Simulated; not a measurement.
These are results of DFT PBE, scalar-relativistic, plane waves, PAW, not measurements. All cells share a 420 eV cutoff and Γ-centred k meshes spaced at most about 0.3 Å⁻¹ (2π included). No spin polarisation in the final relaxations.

Temperature and zero-point effects are left out. All come from trial cells, and lower structures may exist.

Task: These unrelaxed guesses for Li2O are each relaxed within their symmetry. Order them by the energy at which they end, lowest first.
A.

```
Li O
1.0
    -5.77361    5.77361    5.77361
     5.77361   -5.77361    5.77361
     5.77361    5.77361   -5.77361
Li O
12 6
Direct
  0.75000 0.43750 0.06250
  0.68750 0.43750 0.87500
  0.43750 0.06250 0.75000
  0.62500 0.06250 0.81250
  0.81250 0.62500 0.06250
  0.06250 0.75000 0.43750
  0.87500 0.68750 0.43750
  0.81250 0.68750 0.75000
  0.68750 0.75000 0.81250
  0.06250 0.81250 0.62500
  0.43750 0.87500 0.68750
  0.75000 0.81250 0.68750
  0.62500 0.25000 0.87500
  0.87500 0.62500 0.25000
  0.75000 0.62500 0.87500
  0.25000 0.87500 0.62500
  0.87500 0.75000 0.62500
  0.62500 0.87500 0.75000
```

B.

```
Li O
1.0
    -5.00009    5.00009    5.00009
     5.00009   -5.00009    5.00009
     5.00009    5.00009   -5.00009
Li O
12 6
Direct
  0.62500 0.25000 0.62500
  0.75000 0.37500 0.37500
  0.62500 0.00000 0.37500
  0.00000 0.37500 0.62500
  0.37500 0.00000 0.62500
  0.00000 0.62500 0.37500
  0.37500 0.75000 0.37500
  0.25000 0.62500 0.62500
  0.62500 0.37500 0.00000
  0.37500 0.37500 0.75000
  0.62500 0.62500 0.25000
  0.37500 0.62500 0.00000
  0.75000 0.25000 0.50000
  0.25000 0.75000 0.50000
  0.50000 0.25000 0.75000
  0.75000 0.50000 0.25000
  0.50000 0.75000 0.25000
  0.25000 0.50000 0.75000
```

Result: B (ends in Im-3m, 0 meV/atom), A (ends in I4_132, 61 meV/atom).

Cells relaxed within their symmetry can be saddle points. The part of the Crystallography Open Database at hand lists Li2O in space groups No. 166, 225; no cell shown has one of them. Some structure types and database cells were kept out of the candidates from the start, so a known form may be missing.

Of two of the runs behind this (PBE cell relaxation; inputs of 18 atoms), the shorter took 37 s of wall time and the longer 2 min, on one thread of Arm Neoverse V1 or Arm Neoverse V2. Launch command: `dft run input.yaml --threads 1 --pin off --max-ram 2560MiB --backend cpu --events-out ev --progress --plain --runs-dir out`. The hosts were shared, and the program was a development build.
